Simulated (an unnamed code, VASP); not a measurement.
# One calculation of Ni, two programs

```
CELL_PARAMETERS angstrom
0.00000 1.75725 1.75725
1.75725 0.00000 1.75725
1.75725 1.75725 0.00000
ATOMIC_POSITIONS crystal
Ni 0.00000 0.00000 0.00000
```

Alike in both runs: task single point; functional PBE; k mesh 15 × 15 × 15; occupations methfessel-paxton of order 1, width 0.01 eV; no spin polarisation.

|  | VASP | unnamed code |
| --- | --- | --- |
| version | VASP 6.6.1 | unnamed code |
| potentials or method | VASP PAW PBE potentials, release 64 (Ni) | plane waves (420 eV) with PAW, scalar-relativistic |
| plane-wave cutoff (eV) | 520 | 420 |
| valence electrons in the cell | 10 | 18 |

```csv
,VASP,unnamed code,unnamed code less VASP
pressure (GPa),-0.8,-0.8,+0.01
```

The functional is the same, so the differences come from potentials, cutoffs and numerics. The two sets of potentials don't hold the same shells in valence.

Caveats: the run has no spin polarisation. Spin polarisation is off, so any magnetic state and its effect on volume and gap are missing.

Cost of the runs:

|  | VASP | unnamed code |
| --- | --- | --- |
| wall time | not given | 1.4 s |
| run on | 1 core | 1 thread |
| processor | AMD EPYC 7R13 | Intel Xeon Platinum 8259CL (Skylake/Cascade Lake) |
| launch command | `mpirun -np 1 vasp_std > vasp.out` | `dft run input.yaml --threads 1 --pin off --max-ram 3584MiB --backend cpu --events-out ev --progress --plain --runs-dir out` |

Each run was timed once on a shared host, so it is rough. A time includes anything else that the run computed. The unnamed code was a development build. These times show the scale of the cost.
